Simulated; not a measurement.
input.yaml

```yaml
crystal:
  lattice:
    - [0.0, 2.0292640165, 2.0292640165]
    - [2.0292640165, 0.0, 2.0292640165]
    - [2.0292640165, 2.0292640165, 0.0]
  atoms:
    - { symbol: Ti, position: [0.0, 0.0, 0.0] }
hamiltonian:
  xc: pbesol
  pseudopotentials:
    kind: paw
    paw:
      Ti: "pseudopotentials/Ti.paw"
basis:
  ecutwfc: 420
  fft_grid_basis: typed
kpoints:
  mp_grid: { grid: [22, 22, 22], shift: [0, 0, 0] }
magnetization:
  spin_polarized: false
scf:
  occupations: { method: fermi_dirac, width: 0.1 }
```

Output

```
Warning: the record states the generating functional pbe (its physics header spells it `PBE`), which answers neither for hamiltonian.xc's functional nor for the pbesol family's — results may be inconsistent (PPs are generated against a specific XC)
Engine: dft, aarch64-unknown-linux-gnu
Pseudopotentials: kind: paw
Pseudopotential: Ti, paw, valence charge 12, recommended cutoff 420 eV (normal) 
Functional definition: PBEsol
  exchange = pbesol_x
  correlation = pbesol_c
Crystal: 1 atoms, lattice volume = 16.713 Å³
Basis set: ecut = 420 eV, 331 PW (Γ)
Bands: 10, of which v1, the nominal top of the filled ones, is band 6 counted from 1 (5 counted from 0)
Symmetry: 48 space group operations
Space group: Fm-3m (ITA 225), of the structure as read, at distance tolerance 2.6e-5 Å
k-points: 328 of 10648
Non-local potential: Ti, projectors of the file, l = 0: 3, l = 1: 2, l = 2: 3, l = 3: 1
PAW form: soft (Blöchl's): semilocal exchange-correlation on the pseudo side does not see the compensation charge
PAW frozen core: Ti, regenerated for the run's functional, and the local potential with it (the file was generated under x = pbe(κ = 0.804, μ = 0.2195149727645171), c = pbe(β = 0.06672455060314922))
PAW one-centre angular grid: Ti, 590 points (default); XC on 64 Gauss nodes
Initial density: superposition of atomic densities (neutral atoms: chi_scale 0, normalization atom), corrected by the library's trained network
Initial wavefunctions: pseudopotential atomic-orbital guess
Functional: x = pbesol(κ = 0.804, μ = 0.12345679012345678), c = pbesol(β = 0.046)
SCF iter   1: F=—  HF=-2473.869372 eV  |F-HF|=—  |Δ(HF+E_count)|=         —  Δρ=6.61e-3  dr2=5.17e-3  ethr=1.77e-3  ⟨swp⟩=4.4  Hψ=17082  notcnv=0
SCF iter   2: F=—  HF=-2473.867692 eV  |F-HF|=—  |Δ(HF+E_count)|=   1.68e-3  Δρ=2.08e-3  dr2=4.00e-4  ethr=4.31e-5  ⟨swp⟩=3.0  Hψ=8959  notcnv=0
SCF iter   3: F=—  HF=-2473.867604 eV  |F-HF|=—  |Δ(HF+E_count)|=   8.80e-5  Δρ=1.03e-3  dr2=4.40e-5  ethr=3.33e-6  ⟨swp⟩=2.9  Hψ=5685  notcnv=0
SCF iter   4: F=—  HF=-2473.867624 eV  |F-HF|=—  |Δ(HF+E_count)|=   1.93e-5  Δρ=9.26e-5  dr2=4.48e-7  ethr=3.67e-7  ⟨swp⟩=1.0  Hψ=3280  notcnv=0
iter 5 did not close the SCF: its close was put off for the readings that it lacked (scf_convergence_deferred on its scf_iter line)
SCF iter   5: F=-2473.867624 eV  HF=-2473.867624 eV  |F-HF|=1.33e-9  |Δ(HF+E_count)|=   1.39e-7  Δρ=6.04e-6  dr2=3.97e-9  ethr=3.73e-9  ⟨swp⟩=1.9  Hψ=3719  notcnv=0
SCF iter   6: F=-2473.867624 eV  HF=-2473.867624 eV  |F-HF|=1.82e-12  |Δ(HF+E_count)|=  1.76e-10  Δρ=4.28e-7  dr2=1.40e-11  ethr=3.31e-11  ⟨swp⟩=1.0  Hψ=9019  notcnv=0
SCF 1 converged in 6 iterations: F = -2473.867624 eV  dr2 = 1.40e-11
SCF converged after 6 iterations
Free energy (F): -2473.867624 eV
Harris-Foulkes:  -2473.867624 eV  (|F-HF|=1.82e-12)
Internal energy: -2473.813467 eV  (E = F + TS)
E sigma→0 (E₀):  -2473.840546 eV
Entropy (-TS):   -0.054156 eV (-54.156 meV/atom)
Fermi energy:    13.755405 eV
--- Per-component energies (eV) ---
  E_band       = -149.516213
  E_kinetic    = 273.254247
  E_local      = -792.148399  (includes V_loc(G=0)·N_el)
  E_nonlocal   = 9.532460
  E_hartree    = 326.200569
  E_xc         = -96.918654
  E_vxc        = -121.797622  (∫ρ·V_xc dr)
  E_paw        = -1022.643634  (= ΣΔE_a)
  E_vpaw       = -170.758217  (= ΣTr[D̂ρ^β])
  E_aug_tail   = 0.000110  (compensation charges beyond the density's cutoff)
  E_ewald      = -1171.229551
  E_core_change = 0.139384  (= ΣΔE_core)
  E_smearing   = -0.054156  (= −TS)
  E_closure    = 0.000000  (closes the sum)
  Σ components = -2473.867624   (vs F -2473.867624, Δ=0.00e0)
```

Cost: the run behind this took 1.6 s of wall time on 2 threads (processor not recorded). The program was a development build.
